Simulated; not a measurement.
The system is CuO.

```
Cu O
1.0
     0.00000    2.32725    2.32725
     2.32725    0.00000    2.32725
     2.32725    2.32725    0.00000
Cu O
1 1
Direct
  0.00000 0.00000 0.00000
  0.25000 0.25000 0.25000
```

Measurements of this composition are mostly on another form, of space group No. 15.

Base run:

| Item | Value |
| --- | --- |
| Program | unnamed code |
| Functional | PBEsol |
| Potentials or basis | built-in PAW |
| Cutoff | 420 eV (not typed: the program's choice for these potentials) |
| k mesh | 10 × 10 × 10 |
| Occupations | fermi-dirac, width 0.05 eV |
| Spin | no spin polarisation |
| Hubbard terms | Cu d U = 4.5 eV |

Its results: band gap on the k mesh none (metal or under the smearing width); pressure -13.2 GPa.

Question: The run is repeated on the same cell with these changes: functional from PBEsol to r2SCAN; cutoff from 420 eV (not typed: the program's choice for these potentials) to 500 eV (not typed: the program's choice for these potentials). What comes out?

Answer: Band gap on the k mesh none (metal or under the smearing width); pressure -12.5 GPa.

Caveats: an odd number of electrons without spin polarisation forces a metal; a magnetic or distorted state may lie lower; the run has no spin polarisation; U without spin polarisation on a metal has little footing; the PAW data sets come from PBE, with cores solved anew for the run's functional, which leaves a small shift of forces and pressure.

Wall time of the runs with 2 atoms in the input: PBEsol+U band structure, 3.7 s; r2SCAN+U band structure, 6.3 s. They ran on 2 threads of Arm Neoverse V1. Launch command: `dft run input.yaml --threads 2 --pin off --max-ram 5632MiB --backend cpu --events-out ev --progress --plain --runs-dir out`. This isn't a like-for-like benchmark. The hosts were shared, so the times are rough. The program was a development build.
